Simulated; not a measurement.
All numbers below come from an electronic-structure code, DFT PBE, scalar-relativistic, plane waves, PAW. Settings: cutoff 420 eV, Γ-centred meshes spaced at most about 0.3 Å⁻¹ (2π included), Gaussian smearing. No spin polarisation in the final relaxations.

All energies are static (0 K, no zero-point motion).

Compare these two cells of Al₂O₃, each relaxed at this level.

A.

```yaml
crystal:
  lattice:
    - [2.53266, -4.07251, 0.00000]
    - [2.53266, 4.07251, 0.00000]
    - [-1.85256, 0.00000, 4.50064]
  atoms:
    - { symbol: Al, position: [0.09173, 0.90827, 0.25000] }
    - { symbol: Al, position: [0.90827, 0.09173, 0.75000] }
    - { symbol: Al, position: [0.26845, 0.73155, 0.75000] }
    - { symbol: Al, position: [0.73155, 0.26845, 0.25000] }
    - { symbol: O, position: [0.30316, 0.11274, 0.00732] }
    - { symbol: O, position: [0.69684, 0.88726, 0.99268] }
    - { symbol: O, position: [0.88726, 0.69684, 0.49268] }
    - { symbol: O, position: [0.00000, 0.50000, 0.00000] }
    - { symbol: O, position: [0.11274, 0.30316, 0.50732] }
    - { symbol: O, position: [0.50000, 0.00000, 0.50000] }
```

B.

```yaml
crystal:
  lattice:
    - [-1.39957, 1.86831, 4.40195]
    - [1.39957, -1.86831, 4.40195]
    - [1.39957, 1.86831, -4.40195]
  atoms:
    - { symbol: Al, position: [0.65547, 0.65547, 0.00000] }
    - { symbol: Al, position: [0.34453, 0.34453, 0.00000] }
    - { symbol: O, position: [0.50000, 0.00000, 0.50000] }
    - { symbol: O, position: [0.19638, 0.69638, 0.50000] }
    - { symbol: O, position: [0.80362, 0.30362, 0.50000] }
```

Question: Which form is favoured at zero pressure, and by what margin per atom?

Answer: B is lower, by 27 meV/atom. A has space group C2/c (No. 15), 9.3 Å³/atom and a gap of 4.80 eV on its mesh; B has space group Immm (No. 71), 9.2 Å³/atom and a gap of 5.20 eV. Counting O atoms around Al (those within 1.25 times the shortest such distance or 1.15 times the sum of covalent radii), A and B both have Al 6. Both come from invented guesses. The part of the Crystallography Open Database at hand lists Al2O3 in space groups No. 1, 12, 33, 167; no cell shown has one of them.

Kohn–Sham gaps at this level usually fall short of measured ones. Cells relaxed within their symmetry can be saddle points.

Cost: of two of the runs behind this (PBE cell relaxation; inputs of 5 to 10 atoms), the shorter needed 19 s of wall time and the longer 33 s, on one thread of Intel Xeon Platinum 8488C (Sapphire Rapids). Launch command: `dft run input.yaml --threads 1 --pin off --max-ram 2560MiB --backend cpu --events-out ev --progress --plain --runs-dir out`. The hosts were shared with other jobs. The program was a development build.
